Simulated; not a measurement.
From the elastic tensor of LaSi$_{2}$Ir$_{2}$ to moduli and sound speeds

Theory: DFT PBE, scalar-relativistic, plane waves, PAW. Plane waves to 420 eV; Γ-centred k mesh 10×10×10; Gaussian smearing of 0.10 eV. No spin polarisation.

Space group I4/mmm (No. 139), tetragonal, a = 4.142 Å, c = 10.365 Å. Around La lie 8 Si at 3.21 Å, 8 Ir at 3.32 Å and 2 Si at 3.86 Å; around Si lie 4 Ir at 2.43 Å, 1 Si at 2.65 Å and 4 La at 3.21 Å; Ir has 4 Si at 2.43 Å, 4 Ir at 2.93 Å and 4 La at 3.32 Å.

The cell has the ThCr2Si2 type, in a space group that the part of the Crystallography Open Database at hand lists for this formula; it was reached from a generator's guess. In a metal, frequencies and elastic constants depend on the k mesh and the smearing, soft modes and shear constants most. Spin–orbit coupling is left out, which matters for heavy elements.

Relaxed-ion constants (GPa, on the Cartesian axes of the calculation):
```
291.8 126.3  84.9   0.0   0.0   0.0
126.3 291.8  84.9   0.0   0.0   0.0
 84.9  84.9 193.3   0.0   0.0   0.0
  0.0   0.0   0.0 107.0   0.0   0.0
  0.0   0.0   0.0   0.0 107.0   0.0
  0.0   0.0   0.0   0.0   0.0 135.1
```

Density 10.824 g/cm³; 5 atoms in 88.91 Å³.

With S = C⁻¹: B_V = (C11+C22+C33+2(C12+C13+C23))/9, G_V = (C11+C22+C33−C12−C13−C23+3(C44+C55+C66))/15, 1/B_R = S11+S22+S33+2(S12+S13+S23), 15/G_R = 4(S11+S22+S33−S12−S13−S23)+3(S44+S55+S66); Hill is their mean. Then v_l = √((B+4G/3)/ρ), v_t = √(G/ρ), v_m = [(2/v_t³+1/v_l³)/3]^(−1/3) and Θ = (ħ/k_B)·v_m·(6π²n/V)^(1/3) for n atoms in the volume V; E = 9BG/(3B+G), ν = (3B−2G)/(2(3B+G)) and A^U = 5G_V/G_R + B_V/B_R − 6.

| Property | Result |
| --- | --- |
| Bulk modulus, Voigt / Reuss / Hill | 152.1 / 142.8 / 147.5 GPa |
| Shear modulus, Voigt / Reuss / Hill | 101.9 / 96.3 / 99.1 GPa |
| Young's modulus | 243 GPa |
| Poisson ratio | 0.226 |
| Pugh ratio B/G | 1.49 (under 1.75, the rule of thumb for brittle) |
| Universal anisotropy index | 0.36 |
| Longitudinal and transverse sound speeds | 5082 and 3026 m/s |
| Debye temperature from the mean sound speed | 382 K |

Timing: the PBE elastic-constant run behind this (5 atoms in its input) took 41 min (wall time) on one thread of Intel Xeon at 2.5 GHz (Skylake/Cascade Lake), with a peak memory of 1 GiB. Launch command: `dft run input.yaml --threads 1 --pin off --max-ram 2560MiB --backend cpu --events-out ev --progress --plain --runs-dir out`. The host was shared with other jobs. The program was a development build.
